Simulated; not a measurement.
**PaO in the rocksalt structure**

Method: PBE+U (U_eff = 3 eV on Pa 5f), scalar-relativistic; collinear spin; PAW, 420 eV, Γ-centred 10×10×10 mesh, 0.05 eV Gaussian smearing. The datasets are the program's generated set soft_2.

```
Pa O
1.0
     0.00000    2.51802    2.51802
     2.51802    0.00000    2.51802
     2.51802    2.51802    0.00000
Pa O
1 1
Direct
  0.50000 0.50000 0.50000
  0.00000 0.00000 0.00000
```

The start was a prototype's sites filled with these elements; the Crystallography Open Database holds the compound in this structure.

Magnetic state: ferromagnetic, site spin moments Pa 0.87 μB.

The run above is the reference. The same cell was run again with other input settings; several of them aren't fit for production, so the rows show the settings' effect and aren't properties of the material.

| keys changed | outcome | ΔE (meV/atom) | P (GPa) | gap on the mesh (eV) | cell moment (μB) | largest force component (eV/Å) | SCF iterations | rough core-seconds | new warnings |
| --- | --- | --- | --- | --- | --- | --- | --- | --- | --- |
| none (reference) | converged | 0.0 | -0.1 | metal | 1.15 | 0.000 | – | – | – |
| hamiltonian.hubbard: {"sites": [{"species": "Pa", "l": "f", "u_eff": 3.0}]} → {"sites": [{"species": "Pa", "l": "f", "u_eff": 3.0}], "double_counting": "fll"} | converged | – | -0.1 | metal | 1.15 | 0.000 | 41 | 60 | reached outside group |
| scf.algorithm: "density_mixing"; hamiltonian.hubbard: {"sites": [{"species": "Pa", "l": "f", "u_eff": 3.0}]} → {"sites": [{"species": "Pa", "l": "f", "u_eff": 8.0}], "double_counting": "fll"} | converged | – | -1.9 | metal | 0.00 | 0.000 | 26 | 19 | seeded moment not kept |
| kpoints.mp_grid.grid: [10, 10, 10] → [7, 7, 7] | converged | -8.5 | 1.0 | metal | 1.05 | 0.000 | 41 | 29 | reached outside group |
| scf.n_extra_bands: 32; basis.xc_grid: 2 | converged | 0.0 | -0.1 | metal | 1.15 | 0.000 | 34 | 70 | reached outside group |

ΔE is the energy with the smearing extrapolated to zero. It is left out where the change alters the Hamiltonian or the spin treatment. The varied runs start from atomic densities (corrected by the program's trained start where that serves), with the default search for lower states unless a row changes it, while the reference went on from a saved state, so a magnet may end in another state whatever the setting.

Question: What happens with these changes: basis.ecutwfc: 420 → "450 eV"?

Answer: outcome converged, ΔE (meV/atom) -2.4, P (GPa) -0.1, gap on the mesh (eV) metal, cell moment (μB) 1.15, largest force component (eV/Å) 0.000, SCF iterations 41, rough core-seconds 90, new warnings reached outside group.

Question: What happens with these changes: scf.occupations.width: 0.05 → 0.3; hamiltonian.dispersion: "d3bj"?

Answer: outcome converged, P (GPa) -3.6, gap on the mesh (eV) metal, cell moment (μB) 1.10, largest force component (eV/Å) 0.000, SCF iterations 34, rough core-seconds 60, new warnings reached outside group.

The pair part of a dispersion correction pulls inward (a three-body part mostly pushes out), and in metals and ionic crystals with large ions it often overbinds.

3 further runs (cut off, refused for memory, with changed atoms or starts, or in doubt) are left out.

Of the reference: With a Hubbard U or exact exchange the result depends on the state in which the open shell ends, and a lower one can't be excluded. For elements this heavy, spin–orbit coupling would shift levels and gaps; it isn't included here. The order of the orbitals lowers the symmetry, along an axis that is one of several equivalent ones. Site moments are of spin, integrated over atomic spheres. A U this large suits insulating oxides and halides; in metallic or weakly ionic compounds it tends to overlocalise the f shell and to swell the cell, often by several per cent. Moments, order and f weight that it makes in a metal aren't predictions. The relaxed cell is 7 % larger in volume than the cell of this structure in the Crystallography Open Database (14.91 Å³/atom, 1975).
